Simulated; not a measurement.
Space group P4/nmm:1 (No. 129). a = 4.027 Å, b = 4.027 Å, c = 12.888 Å, α = 90.00°, β = 90.00°, γ = 90.00°
```
atom  site  symmetry       x       y       z
  Bi    2c       4mm  0.5000  0.0000  0.9024
  Bi    2c       4mm  0.5000  0.0000  0.6023
  Bi    2c       4mm  0.0000  0.5000  0.7236
   O    2a      -4m2  0.5000  0.5000  0.0000
```

Equation of state of this Bi$_{3}$O structure (not necessarily the ground state), with shape and atoms relaxed at each volume where symmetry leaves them free. It has no gap at any of these volumes. The calculation used DFT PBE, scalar-relativistic, plane waves, PAW.

Cutoff 420 eV; k points 8×8×4 on the computed 8-atom cell (Γ-centred); Gaussian smearing, width 0.10 eV; no spin polarisation.

```tsv
V (Å³/atom)	E − E(largest V) (meV/atom)	P (GPa)
22.990	41.21	7.58
23.774	11.27	4.80
24.557	-6.38	2.53
25.341	-14.18	0.88
26.125	-16.29	0.00
26.909	-13.97	-0.76
27.692	-9.11	-1.28
28.737	0.00	-1.47
```

Problem. Fit a third-order Birch–Murnaghan equation, E = E0 + (9V0B0/16)·[(x − 1)³B0' + (x − 1)²(6 − 4x)] with x = (V0/V)^(2/3), to E(V).

Solution. V0 = 26.03 Å³/atom, B0 = 31 GPa, B0' = 12.9. B0' is unusual or poorly fixed by this range.

Spin-orbit coupling is left out, which matters for the bands of heavy elements.

The cell was found from a proposed guess, not taken from experiment.

Run times: of two of the runs behind this (PBE cell relaxation; inputs of 8 atoms), the shorter needed 1.8 min of wall time and the longer 4.2 min, on one thread of Arm Neoverse V1. Launch command: `dft run input.yaml --threads 1 --pin off --max-ram 2560MiB --backend cpu --events-out ev --progress --plain --runs-dir out`. The hosts were shared, and the program was a development build.
